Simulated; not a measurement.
All numbers below come from DFT PBE, scalar-relativistic, plane waves, PAW. Plane waves to 420 eV, a 9×9×9 mesh through Γ for the 5-atom cell and 0.02 eV Gaussian smearing; no spin polarisation.

Formation energies are uncorrected and count from the elements' standard states at the same level.

**Question.** Suggest a trial structure for a trigonal wide-gap insulator that holds Be and 1 more element, with a gap near 3.2 eV, a formation energy near −0.58 eV/atom and about 7 Å³ per atom, in a cell of 5 atoms.

**Answer.** Be₃N₂, space group R-3m (No. 166). Be on a site of symmetry 3m is surrounded by 3 N at 1.71 Å, 1 N at 1.83 Å, 1 Be at 1.87 Å and 3 Be at 2.03 Å; Be on a site of symmetry -3m is surrounded by 2 Be at 1.87 Å and 6 N at 2.06 Å; N has 3 Be at 1.71 Å, 1 Be at 1.83 Å and 3 Be at 2.06 Å.

```cif
data_structure
_symmetry_space_group_name_H-M 'R-3m:H'
_symmetry_Int_Tables_number 166
_cell_length_a 2.7787
_cell_length_b 2.7787
_cell_length_c 14.9507
_cell_angle_alpha 90.000
_cell_angle_beta 90.000
_cell_angle_gamma 120.000
_cell_volume 99.97
loop_
_atom_site_label
_atom_site_type_symbol
_atom_site_symmetry_multiplicity
_atom_site_Wyckoff_symbol
_atom_site_fract_x
_atom_site_fract_y
_atom_site_fract_z
_atom_site_occupancy
Be1 Be 6 c 0.00000 0.00000 0.87484 1
Be2 Be 3 a 0.00000 0.00000 0.00000 1
N1 N 6 c 0.00000 0.00000 0.75259 1
```

The volume per atom is 6.66 Å³. The density is 2.74 g/cm³, the formation energy is −0.583 eV/atom and the gap on the 9×9×9 mesh of the 5-atom cell is 3.24 eV.

It was reached by relaxing an invented guess, and it needn't be the stable form of this composition. Other answers may fit too; this one was computed.

Kohn–Sham gaps at this level usually fall short of measured ones. Symmetry constrained the relaxation, so the result can be a saddle point.

Wall times with 5 atoms in the input, where recorded: PBE single point, 1.2 s; PBE cell relaxation (3 runs), 6.1 to 11 s each. They ran on one thread of Intel Xeon Platinum 8375C (Ice Lake). Launch command: `dft run input.yaml --threads 1 --pin off --max-ram 2048MiB --backend cpu --events-out ev --progress --plain --runs-dir out`. Each time covers all that its run computed. The hosts were shared with other jobs. The program was a development build.
